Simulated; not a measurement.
Computed with an electronic-structure code, DFT PBE, scalar-relativistic, plane waves, PAW. Settings: cutoff 420 eV, Γ-centred meshes spaced at most about 0.3 Å⁻¹, and about 0.25 Å⁻¹ or finer for metals (2π included), Gaussian smearing. No spin polarisation.

These are static total energies at zero pressure.

Question: Order these relaxed structures of BiSb4 by energy, lowest first, with the energy over the lowest of them.
A.

```cif
data_structure
_symmetry_space_group_name_H-M 'P4mm'
_symmetry_Int_Tables_number 99
_cell_length_a 5.5051
_cell_length_b 5.5051
_cell_length_c 6.3110
_cell_angle_alpha 90.000
_cell_angle_beta 90.000
_cell_angle_gamma 90.000
_cell_volume 191.27
loop_
_atom_site_label
_atom_site_type_symbol
_atom_site_symmetry_multiplicity
_atom_site_Wyckoff_symbol
_atom_site_fract_x
_atom_site_fract_y
_atom_site_fract_z
_atom_site_occupancy
Sb1 Sb 1 b 0.50000 0.50000 0.92358 1
Sb2 Sb 2 c 0.50000 0.00000 0.68734 1
Sb3 Sb 1 b 0.50000 0.50000 0.42220 1
Bi1 Bi 1 a 0.00000 0.00000 0.46338 1
```

B.

```cif
data_structure
_symmetry_space_group_name_H-M 'P4/mmm'
_symmetry_Int_Tables_number 123
_cell_length_a 4.4228
_cell_length_b 4.4228
_cell_length_c 8.2600
_cell_angle_alpha 90.000
_cell_angle_beta 90.000
_cell_angle_gamma 90.000
_cell_volume 161.58
loop_
_atom_site_label
_atom_site_type_symbol
_atom_site_symmetry_multiplicity
_atom_site_Wyckoff_symbol
_atom_site_fract_x
_atom_site_fract_y
_atom_site_fract_z
_atom_site_occupancy
Sb1 Sb 4 i 0.00000 0.50000 0.69309 1
Bi1 Bi 1 a 0.00000 0.00000 0.00000 1
```

C.

```cif
data_structure
_symmetry_space_group_name_H-M 'P4/mcc'
_symmetry_Int_Tables_number 124
_cell_length_a 7.0091
_cell_length_b 7.0091
_cell_length_c 6.0891
_cell_angle_alpha 90.000
_cell_angle_beta 90.000
_cell_angle_gamma 90.000
_cell_volume 299.15
loop_
_atom_site_label
_atom_site_type_symbol
_atom_site_symmetry_multiplicity
_atom_site_Wyckoff_symbol
_atom_site_fract_x
_atom_site_fract_y
_atom_site_fract_z
_atom_site_occupancy
Sb1 Sb 8 m 0.41254 0.79761 0.50000 1
Bi1 Bi 2 a 0.00000 0.00000 0.25000 1
```

Answer: B (0 meV/atom), C (28 meV/atom), A (78 meV/atom). Forms: B P4/mmm; C P4/mcc; A P4mm. Counting Sb atoms around Bi (those within 1.25 times the shortest such distance or 1.15 times the sum of covalent radii, 1.27 where that leaves under three; the shortest distance is added where it exceeds 1.18 times the sum of covalent radii): B has Bi 8; C has Bi 8 from 3.6 Å; A has Bi 4. All come from invented guesses. The lowest form computed isn't among them: it has space group R-3m (No. 166), 31.1 Å³/atom and lies 112 meV/atom below the best shown. Even the lowest of the cells shown lies +0.16 eV/atom against the elements.

For metals, differences of a few meV/atom aren't resolved. Spin–orbit coupling, which can matter for Bi and Sb, is left out. Cells relaxed within their symmetry can be saddle points. Some structure types and database cells were kept out of the candidates from the start, so a known form may be missing.
